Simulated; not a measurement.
**Calculated with an electronic-structure code: MgAuO₃, relaxation**

The input file (plane waves):

```yaml
crystal:
  lattice:
    - [2.461006, 4.262586, 0.0]
    - [-2.461006, 4.262586, 0.0]
    - [-2.461006, 1.420859, 4.56663]
  atoms:
    - { symbol: Mg, position: [0.359, 0.282, 0.077] }
    - { symbol: Mg, position: [0.641, 0.718, 0.923] }
    - { symbol: Au, position: [0.15363, 0.69274, 0.46089] }
    - { symbol: Au, position: [0.84637, 0.30726, 0.53911] }
    - { symbol: O, position: [0.5606, 0.2231, 0.7308] }
    - { symbol: O, position: [0.2163, 0.8298, 0.7308] }
    - { symbol: O, position: [0.9539, 0.4855, 0.7308] }
    - { symbol: O, position: [0.4394, 0.7769, 0.2692] }
    - { symbol: O, position: [0.7837, 0.1702, 0.2692] }
    - { symbol: O, position: [0.0461, 0.5145, 0.2692] }
  symmetry: { tolerance: 0.0003 }
kpoints:
  mp_grid: { grid: [5, 5, 5], shift: [0, 0, 0] }
magnetization:
  spin_polarized: false
scf:
  occupations: { method: fermi_dirac }
  lower_state_search: "off"
hamiltonian:
  pseudopotentials: { kind: paw }
  xc: pbe
basis:
  ecutwfc: 420
  fft_grid_basis: typed
relax:
  max_steps: 40
  f_tol: 0.03
output:
  forces: true
  stress: true
  eigenvalues: true
  bader: true
  populations: true
  elf: true
  write_potential: true
  volumetric_format: npy
  dos:
    e_range: [-12, 8]
    de: 0.05
    projected: { site_lists: { Au: [Au], Mg: [Mg], O: [O] } }
checkpoint:
  read: saved_state
```

The command:

```bash
dft run input.yaml --threads 2 --pin off --max-ram 3584MiB --backend cpu --events-out ev --progress --plain --runs-dir out
```

Origin of the cell: a known structure type with other elements, at an estimated volume, so it need not be a known compound.

The smearing width isn't typed, so it takes its default of 0.1 eV.

The saved state is a converged single point of the same cell.

Steps:

| step | ΔF (meV/atom) | max force component (eV/Å) | SCF iterations | step was |
| --- | --- | --- | --- | --- |
| 1 | 0.0 | 5.001 | 7 | accepted |
| 2 | -323.0 | 1.822 | 8 | accepted |
| 3 | -376.6 | 0.183 | 7 | accepted |
| 4 | -377.3 | 0.067 | 6 | accepted |
| 5 | -377.3 | 0.024 | 6 | accepted |

Step 1, with forces in eV/Å:

```xyz
10
Lattice="2.461 4.263 0.000 -2.461 4.263 0.000 -2.461 1.421 4.567" Properties=species:S:1:pos:R:3:forces:R:3 pbc="T T T" step=1
Mg    0.000    2.842    0.352    0.000    0.000    0.058
Mg   -2.461    7.104    4.215    0.000    0.000   -0.058
Au   -2.461    4.263    2.105    0.000    0.000    2.348
Au    0.000    5.683    2.462    0.000    0.000   -2.348
O    -0.968    4.379    3.337   -0.243   -4.318    5.001
O    -3.308    5.497    3.337    3.861    1.949    5.001
O    -0.646    7.174    3.337   -3.618    2.369    5.001
O    -1.493    5.567    1.229    0.243    4.318   -5.001
O     0.847    4.449    1.229   -3.861   -1.949   -5.001
O    -1.815    2.772    1.229    3.618   -2.369   -5.001
```

Step 2, with forces in eV/Å:

```xyz
10
Lattice="2.461 4.263 0.000 -2.461 4.263 0.000 -2.461 1.421 4.567" Properties=species:S:1:pos:R:3:forces:R:3 pbc="T T T" step=2
Mg    0.000    2.842    0.319    0.000    0.000   -0.152
Mg   -2.461    7.104    4.248    0.000    0.000    0.152
Au   -2.461    4.263    2.111    0.000    0.000    0.765
Au    0.000    5.683    2.456    0.000    0.000   -0.765
O    -0.959    4.307    3.437   -0.055   -1.412    1.822
O    -3.250    5.541    3.437    1.250    0.658    1.822
O    -0.713    7.202    3.437   -1.195    0.754    1.822
O    -1.502    5.639    1.130    0.055    1.412   -1.822
O     0.789    4.405    1.130   -1.250   -0.658   -1.822
O    -1.748    2.744    1.130    1.195   -0.754   -1.822
```

Step 3, with forces in eV/Å:

```xyz
10
Lattice="2.461 4.263 0.000 -2.461 4.263 0.000 -2.461 1.421 4.567" Properties=species:S:1:pos:R:3:forces:R:3 pbc="T T T" step=3
Mg    0.000    2.842    0.295    0.000    0.000   -0.154
Mg   -2.461    7.104    4.272    0.000    0.000    0.154
Au   -2.461    4.263    2.122    0.000    0.000    0.183
Au    0.000    5.683    2.445    0.000    0.000   -0.183
O    -0.950    4.276    3.502   -0.106   -0.111    0.163
O    -3.228    5.564    3.502    0.150   -0.036    0.163
O    -0.743    7.210    3.502   -0.043    0.148    0.163
O    -1.511    5.670    1.065    0.106    0.111   -0.163
O     0.767    4.382    1.065   -0.150    0.036   -0.163
O    -1.718    2.736    1.065    0.043   -0.148   -0.163
```

Step 4, with forces in eV/Å:

```xyz
10
Lattice="2.461 4.263 0.000 -2.461 4.263 0.000 -2.461 1.421 4.567" Properties=species:S:1:pos:R:3:forces:R:3 pbc="T T T" step=4
Mg    0.000    2.842    0.290    0.000    0.000   -0.067
Mg   -2.461    7.104    4.276    0.000    0.000    0.067
Au   -2.461    4.263    2.125    0.000    0.000   -0.022
Au    0.000    5.683    2.442    0.000    0.000    0.022
O    -0.953    4.274    3.508   -0.019    0.010    0.008
O    -3.225    5.563    3.508    0.001   -0.022    0.008
O    -0.744    7.213    3.508    0.019    0.012    0.008
O    -1.508    5.672    1.058    0.019   -0.010   -0.008
O     0.764    4.383    1.058   -0.001    0.022   -0.008
O    -1.717    2.733    1.058   -0.019   -0.012   -0.008
```

Step 5, with forces in eV/Å:

```xyz
10
Lattice="2.461 4.263 0.000 -2.461 4.263 0.000 -2.461 1.421 4.567" Properties=species:S:1:pos:R:3:forces:R:3 pbc="T T T" step=5
Mg    0.000    2.842    0.288    0.000    0.000   -0.024
Mg   -2.461    7.104    4.279    0.000    0.000    0.024
Au   -2.461    4.263    2.124    0.000    0.000   -0.011
Au    0.000    5.683    2.443    0.000    0.000    0.011
O    -0.954    4.274    3.509    0.001    0.002   -0.003
O    -3.224    5.562    3.509   -0.002    0.000   -0.003
O    -0.744    7.214    3.509    0.001   -0.001   -0.003
O    -1.507    5.672    1.058   -0.001   -0.002    0.003
O     0.763    4.384    1.058    0.002    0.000    0.003
O    -1.717    2.732    1.058   -0.001    0.001    0.003
```

* Free energy lowered by: 377.3 meV/atom
* Final pressure: 46.63 GPa
* Relaxation steps listed: 5

Caveats: no spin, though holes on the anions or broken bonds may carry moments; no spin-orbit coupling, though heavy elements are present; the SCF threshold is looser than advised for a stress; the given cell is far from equilibrium, with atoms too close or a volume far off; the k mesh is coarse if the cell is a metal; the relaxation held the start's symmetry, so the end may be a saddle point.

Time: 39 s on 2 threads of AMD EPYC 9R45 96-Core Processor (Zen 5), with other jobs on the host, peak memory 0.5 GiB, from a saved density.
